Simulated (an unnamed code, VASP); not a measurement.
**One calculation of InGaAs2, two programs**

File INCAR:

```
SYSTEM = InGaAs2
ALGO = Normal ; EDIFF = 1E-7
ENCUT = 520 ; GGA = PE
ISIF = 2 ; ISMEAR = 0
LASPH = .TRUE. ; LCHARG = .FALSE.
LREAL = .FALSE. ; LWAVE = .FALSE.
NBANDS = 26 ; NELM = 100
PREC = Accurate ; SIGMA = 0.1
```

File KPOINTS:

```
k-points
0
G
  6 6 4
  0 0 0
```

The input POSCAR:

```
InGaAs2
1.0
    4.8835890200      0.0000000000      0.0000000000
   -2.4417945100      4.2293121600      0.0000000000
    0.0000000000      0.0000000000      4.5097666900
In Ga As
1 1 2
Direct
    0.0000000000      0.0000000000      0.5811267500
    0.0000000000      0.0000000000      0.0924497600
    0.3333333300      0.6666666700      0.2794590200
    0.6666666700      0.3333333300      0.2794590200
```

Input for the unnamed code:

```yaml
crystal:
  lattice:
    - [4.88358902, 0.0, 0.0]
    - [-2.44179451, 4.22931216, 0.0]
    - [0.0, 0.0, 4.50976669]
  atoms:
    - { symbol: In, position: [0.0, 0.0, 0.58112675] }
    - { symbol: Ga, position: [0.0, 0.0, 0.09244976] }
    - { symbol: As, position: [0.33333333, 0.66666667, 0.27945902] }
    - { symbol: As, position: [0.66666667, 0.33333333, 0.27945902] }
basis:
  ecutwfc: 420
kpoints:
  mp_grid: { grid: [6, 6, 4] }
hamiltonian:
  xc: pbe
scf:
  occupations: { method: gaussian, width: 0.1 }
  lower_state_search: "off"
output:
  forces: true
  stress: true
  eigenvalues: true
```

Alike in both runs: task single point; functional PBE; k mesh 6 × 6 × 4; occupations gaussian, width 0.1 eV; no spin polarisation.

|  | VASP | unnamed code |
| --- | --- | --- |
| version | VASP 6.6.1 | unnamed code |
| potentials or method | VASP PAW PBE potentials, release 64 (In_d, Ga_d, As) | scalar-relativistic, plane waves, PAW |
| plane-wave cutoff (eV) | 520 | 420 |
| valence electrons in the cell | 36 | 56 |

|  | VASP | unnamed code | unnamed code less VASP |
| --- | --- | --- | --- |
| gap on the k mesh at the Fermi level (eV) | none | none | - |
| pressure (GPa) | 11.6 | 11.5 | -0.11 |
| largest component of the traceless stress (GPa) | 22.07 | 22.02 | -0.054 |
| rms of the force components (eV/Å) | 0.990 | 0.975 | -0.0154 |

Atom by atom the forces differ by 0.015 eV/Å (rms over components). A gap of «none» marks a metal or a gap that the smearing closes. With one functional, cell and mesh, what is left measures potentials, basis and numerics. The two sets of potentials don't hold the same shells in valence.

Caveats: forces of over 1 eV/Å show positions far from the minimum, so gaps and moduli don't describe the material at rest.

Run times:

|  | unnamed code | VASP |
| --- | --- | --- |
| wall time | 5 s | not given |
| run on | 1 thread | 1 core |
| processor | Arm Neoverse V2 | Intel Xeon Platinum 8488C (Sapphire Rapids) |
| launch command | `dft run input.yaml --threads 1 --pin off --max-ram 2560MiB --backend cpu --events-out ev --progress --plain --runs-dir out` | `mpirun -np 1 vasp_std > vasp.out` |

Each time is that of a single run on a shared host, so it is rough. A time includes anything else that the run computed. The unnamed code was a development build.
